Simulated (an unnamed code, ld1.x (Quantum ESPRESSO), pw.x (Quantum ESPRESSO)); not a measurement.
## From atom to crystal: PAW potential for vanadium (V)

- Element: vanadium (V)
- Generator: ld1.x (Quantum ESPRESSO) 7.5
- Type: PAW
- Functional: PBEsol
- Relativity: scalar-relativistic
- Frozen core: [Ne]
- Valence charge: 13
- Reference configuration: 3s2 3p6 3d3 4s2 4p0
- Partial waves: 3s (bound): rcut 1.72, rcutus 1.86 bohr; 4s (bound): rcut 1.72, rcutus 1.86 bohr; 3p (bound): rcut 2.20, rcutus 2.82 bohr; 4p (bound, empty): rcut 2.20, rcutus 2.82 bohr; 3d (bound): rcut 2.20, rcutus 2.82 bohr; 3d channel at 2.9 Ry: rcut 2.20, rcutus 2.82 bohr
- Local potential: all-electron potential smoothed inside 2.14 bohr (lloc = -2)
- Core correction: Bessel-smoothed model core inside 1.00 bohr
- Augmentation charge: BESSEL, radius 1.44 bohr

Crystal test: sc V in pw.x 7.5, no spin, 14³ k-points, Fermi–Dirac smearing 0.01 Ry, cutoffs 45/360 Ry. The reference is all-electron LAPW (unnamed code) with the same functional, mesh and smearing; V0 and B0 come from Birch–Murnaghan fits to the pressures at five volumes. Errors are pseudo minus all-electron; Δ is the rms difference of the E(V) curves that follow from these fits, minima aligned, over ±6 % about the mean V0. Mesh and smearing are coarse, so the numbers serve the comparison and aren't converged zero-temperature values; the lattice is a test structure that the element need not adopt.

All-electron: a0 = 2.414 Å (V0 = 14.08 Å³/atom), B0 = 146.8 GPa.

**Question.** How far does the potential miss the all-electron equation of state?

**Answer.** mean pressure error (GPa): +24.93. The pressure does not cross zero within the volumes sampled, so no fit is given. The largest radius (2.82 bohr) exceeds half the bond length (2.27 bohr), so the spheres overlap, which is one possible source of error among others. This is a poor potential for the solid. Atomic configuration tests: test run stopped at test 1 of 7 (negative rho).

```tsv
V (Å³/atom)	P all-electron (GPa)	P pseudo (GPa)
13.257	9.84	39.45
13.606	5.31	32.35
13.955	1.29	25.98
14.304	-2.29	20.29
14.653	-5.47	15.25
```

**Question.** At the middle volume, how do free energy and pressure move when the wave cutoff is lowered (ecutrho held at 360 Ry)?

**Answer.**

| cutoff (Ry) | shift of F (meV/atom) | shift of P (GPa) |
| --- | --- | --- |
| 20 | +449.7 | -11.43 |
| 27 | +51.4 | -3.53 |
| 36 | +3.8 | +0.24 |

The run at the middle volume (120 k-points, 9 iterations) took about 9.6 s on one core of a shared host (Neoverse-V2, 96 threads, 742 GiB, load 32).
